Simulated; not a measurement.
## MnSb: settings compared

Input:

```yaml
crystal:
  lattice:
    - [5.69131148, 2.84565574, 2.84565574]
    - [2.84565574, 5.69131148, 2.84565574]
    - [2.84565574, 2.84565574, 5.69131148]
  atoms:
    - { symbol: Mn, position: [0.0, 0.0, 0.0], spin: 4.4 }
    - { symbol: Mn, position: [0.5, 0.5, 0.5], spin: 4.4 }
    - { symbol: Sb, position: [0.25, 0.25, 0.25], spin: -0.3 }
    - { symbol: Sb, position: [0.75, 0.75, 0.75], spin: -0.3 }
kpoints:
  mp_grid: { grid: [5, 5, 5], shift: [0, 0, 0] }
magnetization:
  spin_polarized: true
scf:
  occupations: { method: fermi_dirac }
hamiltonian:
  pseudopotentials: { kind: paw }
  xc: pbe
  hubbard:
    projectors: all-electron-ortho-atomic
    sites: [{ species: Mn, l: d, u_eff: 5.36 }]
basis:
  ecutwfc: 420
output:
  forces: true
  stress: true
  eigenvalues: true
relax:
  max_steps: 40
  cell: {}
```

Run with:

```bash
dft run input.yaml --threads 1 --pin off --max-ram 2560MiB --backend cpu --events-out ev --progress --plain --runs-dir out
```

Origin of the cell: a known structure type with other elements, at an estimated volume, so it need not be a known compound.

The smearing width isn't typed, so it takes its default of 0.1 eV.

Output of this run (shortened):

```
basis.fft_grid_basis auto: the FFT boxes are laid along the combinations [[1, 0, -1], [0, 1, -1], [0, 0, 1]] of the cell's own vectors, 4.024, 4.024 and 6.970 Å long. The dense box has 27×27×48 points. […]
Mn: projections on atomic orbitals take those of the free atom [Ne] 3s2 3p6 3d5 4s2, of charge +0.00 (hamiltonian.pseudopotentials.projection_atoms); the dataset's partial waves leave at most […]
Sb: projections on atomic orbitals take those of the free atom [Kr] 4d10 5s2 5p3, of charge +0.00 (hamiltonian.pseudopotentials.projection_atoms); the dataset's partial waves leave at most 3. […]
Pseudopotentials: kind: paw
Pseudopotential: Mn, paw, valence charge 15, recommended cutoff 420 eV (normal), Mn.paw
Pseudopotential: Sb, paw, valence charge 15, recommended cutoff 420 eV (normal), Sb.paw
Functional definition: PBE
  exchange = pbe_x(kappa = kappa, mu = beta*pi^2/3)
  correlation = pbe_c(beta = beta)
Crystal: 4 atoms, lattice volume = 92.174 Å³
Basis set: ecut = 420 eV, 1779 PW (Γ), FFT grids on a1−a3, a2−a3, a3, exchange–correlation on 54×54×96 points (8 copies of the dense FFT grid, shifted against one another)
Bands: 42, of which v1, the nominal top of the filled ones, is band 30 counted from 1 (29 counted from 0)
[… 10 lines left out …]
Starting moments: Σ|m| = 9.4 μB on 4 of 4 sites
Functional: x = pbe(κ = 0.804, μ = 0.219515), c = pbe(β = 0.066725)
SCF iter   1: F=—  HF=-20762.551009 eV  Δρ=2.89e-2  dr2=1.86e-1  dr2_m=4.28e-1  M=8.606 μB ∫|m|=9.823 μB
SCF iter   2: F=—  HF=-20762.690971 eV  Δρ=7.26e-3  dr2=9.65e-2  dr2_m=2.43e-3  M=8.511 μB ∫|m|=9.976 μB
SCF iter   3: F=—  HF=-20762.793286 eV  Δρ=3.23e-3  dr2=2.75e-2  dr2_m=4.39e-4  M=8.472 μB ∫|m|=10.030 μB
SCF iter   4: F=—  HF=-20762.838446 eV  Δρ=6.63e-4  dr2=1.56e-3  dr2_m=8.55e-5  M=8.456 μB ∫|m|=10.043 μB
SCF iter   5: F=—  HF=-20762.858652 eV  Δρ=5.38e-4  dr2=1.24e-3  dr2_m=1.53e-5  M=8.446 μB ∫|m|=10.042 μB  defer=1
[… 10 lines left out …]
SCF iter  16: F=—  HF=-20762.881538 eV  Δρ=6.74e-5  dr2=7.64e-6  dr2_m=1.03e-6  M=8.425 μB ∫|m|=10.022 μB  defer=1
SCF iter  17: F=—  HF=-20762.881538 eV  Δρ=3.58e-5  dr2=9.76e-7  dr2_m=1.51e-7  M=8.424 μB ∫|m|=10.022 μB  defer=1
SCF iter  18: F=-20762.881538 eV  HF=-20762.881538 eV  Δρ=7.11e-6  dr2=9.41e-8  dr2_m=1.53e-9  M=8.424 μB ∫|m|=10.022 μB
SCF iter  19: F=-20762.881538 eV  HF=-20762.881538 eV  Δρ=1.32e-6  dr2=8.81e-9  dr2_m=6.35e-11  M=8.424 μB ∫|m|=10.022 μB
SCF iter  20: F=-20762.881538 eV  HF=-20762.881538 eV  Δρ=2.94e-7  dr2=3.76e-10  dr2_m=5.86e-12  M=8.424 μB ∫|m|=10.022 μB
relax step   1: F+E_penalty+E_count = -20762.881538 eV  Δ(F+E_penalty+E_count) = +0.000e0 eV  max|allowed force component| = 0.0 eV/Å  Δτ_max = 0.0000 Å  P = +5.351 GPa  Ω = 92.174 Å³  (20 SC […]
relax step   2: F+E_penalty+E_count = -20762.979554 eV  Δ(F+E_penalty+E_count) = -9.802e-2 eV  max|allowed force component| = 0.0 eV/Å  Δτ_max = 0.0000 Å  P = -2.132 GPa  Ω = 106.038 Å³  ener […]
relax step   3: F+E_penalty+E_count = -20763.014862 eV  Δ(F+E_penalty+E_count) = -3.531e-2 eV  max|allowed force component| = 0.0 eV/Å  Δτ_max = 0.0000 Å  P = -0.314 GPa  Ω = 101.681 Å³  ener […]
relax step   4: F+E_penalty+E_count = -20763.015750 eV  Δ(F+E_penalty+E_count) = -8.878e-4 eV  max|allowed force component| = 0.0 eV/Å  Δτ_max = 0.0000 Å  P = +0.024 GPa  Ω = 100.961 Å³  ener […]
relax step   5: F+E_penalty+E_count = -20763.015792 eV  Δ(F+E_penalty+E_count) = -4.228e-5 eV  max|allowed force component| = 0.0 eV/Å  Δτ_max = 0.0000 Å  P = +0.010 GPa  Ω = 100.988 Å³  ener […]
relax step   6: F+E_penalty+E_count = -20763.018014 eV  Δ(F+E_penalty+E_count) = -2.222e-3 eV  max|allowed force component| = 0.0 eV/Å  Δτ_max = 0.0000 Å  P = +0.004 GPa  Ω = 100.988 Å³  stress off target by 4.68e-2 GPa […]
SCF 1 converged in 12 iterations: F = -20763.018014 eV  dr2 = 6.78e-8
a single-point calculation of the run's input, under the relaxation's own `scf.mixing.negative_modes` where the relaxation goes by `scf.lower_state_search: light` itself or types `scf.max_ite […]
SCF converged after 6 iterations
Magnetization: 8.5443 μB (34.2722 up, 25.7278 down)
Absolute magnetization: 10.2840 μB (∫|ρ↑−ρ↓|, with the PAW one-centre terms)
Spin contamination: 0.8898 ħ² per cell (⟨S²⟩ above its minimum at these occupations)
Per-site moments (μB) at R_I (Å): [(4.554528, 1.210124), (4.554528, 1.210124), (-0.278566, 1.210124), (-0.278566, 1.210124)]
Free energy (F): -20763.018014 eV
Harris-Foulkes:  -20763.018014 eV  (|F-HF|=1.46e-11)
Internal energy: -20762.946621 eV  (E = F + TS)
E sigma→0 (E₀):  -20762.982317 eV
Entropy (-TS):   -0.071394 eV (-17.848 meV/atom)
Fermi energy:    9.808305 eV
--- Per-component energies (eV) ---
  E_band       = -1004.411340
  E_kinetic    = 1005.467296
  E_local      = -7807.357541  (includes V_loc(G=0)·N_el)
  E_nonlocal   = 1228.337004
  E_hartree    = 3336.373365
  E_xc         = -496.640418
  E_vxc        = -473.296816  (∫ρ·V_xc dr)
  E_hubbard    = 1.761249  (on-site DFT+U / exact-exchange correction)
  E_vhub       = -24.693860  (the Hubbard potential's part of the band-sum identity)
  E_paw        = -11763.777541  (= ΣΔE_a)
  E_vpaw       = -1605.614109  (= ΣTr[D̂ρ^β])
  E_aug_tail   = -0.000023  (compensation charges beyond the density's cutoff)
  E_ewald      = -6267.110012
  E_smearing   = -0.071394  (= −TS)
  Σ components = -20763.018014   (vs F -20763.018014, Δ=0.00e0)
--- Forces (eV/Å), atoms counted from 1 ---
  atom   1  Mn     0.000000     0.000000     0.000000
  atom   2  Mn    -0.000000    -0.000000    -0.000000
  atom   3  Sb     0.000000     0.000000     0.000000
  atom   4  Sb     0.000000     0.000000     0.000000
  max |Σ_I F_I| component: 0.0 eV/Å
--- Stress (GPa, compression-positive) ---
        0.003544      -0.025152      -0.025152
       -0.025152       0.003544      -0.025152
       -0.025152      -0.025152       0.003544
  P = ⅓ Tr σ = 0.0035 GPa (0.035 kbar)
--- Relaxed structure (5 steps of the walk, 5 accepted, 1 SCFs on fresh bases) ---
  F+E_penalty+E_count = -20763.018014 eV   max|allowed force component| = 0.0 eV/Å   (the final SCF, on the basis selected at the relaxed cell)
  cell:  # Å, volume = 100.9877 Å³
    - [5.856466, 2.917452, 2.917452]
    - [2.917452, 5.856466, 2.917452]
    - [2.917452, 2.917452, 5.856466]
  atoms:
    - { symbol: Mn, position: [0.0, 0.0, 0.0] }
    - { symbol: Mn, position: [0.5, 0.5, 0.5] }
    - { symbol: Sb, position: [0.25, 0.25, 0.25] }
    - { symbol: Sb, position: [0.750000, 0.750000, 0.750000] }
```

The same input was run again with these changes:

1. `scf.initial_density.chi_scale` default → 0.3; `basis.ecutwfc` 420 → "800 eV"; `scf.lower_state_search` default → full
2. `kpoints.mp_grid.grid` [5, 5, 5] → [8, 8, 8]; `hamiltonian.hubbard` { projectors: all-electron-ortho-atomic, sites: [{ species: Mn, l: d, u_eff: 5.36 }] } → { sites: [{ species: Mn, l: d, u_eff: 1.0 }], double_counting: amf }
3. `relax.max_steps` 40 → 2; `scf.max_iter` default → 75

| run | end | SCF iterations | volume (Å³/atom) | max force component (eV/Å) | moment (μB) | ΔE(σ→0) (meV/atom) |
| --- | --- | --- | --- | --- | --- | --- |
| base | converged | 63 | 25.25 | 0.000 | 8.54 | 0 |
| 1 | converged | 120 | 25.23 | 0.000 | 8.56 | -3.96 |
| 2 | converged | 55 | 21.66 | 0.000 | 7.66 | – |
| 3 | relaxation steps ran out | 31 | – | – | – | – |

Energies are compared only where functional, datasets, charge and starting cell are the same.

Caveats of the base run: no spin-orbit coupling, though heavy elements are present; one start, so the magnetic state may not be the lowest; the end state was compared with a single point and may differ; the k mesh is coarse if the cell is a metal; the relaxation held the start's symmetry, so the end may be a saddle point.

Time of the base run: 39 s on 1 thread of Intel(R) Xeon(R) 6975P-C (Granite Rapids), on a shared host, peak memory 0.58 GiB, from the program's own first density.
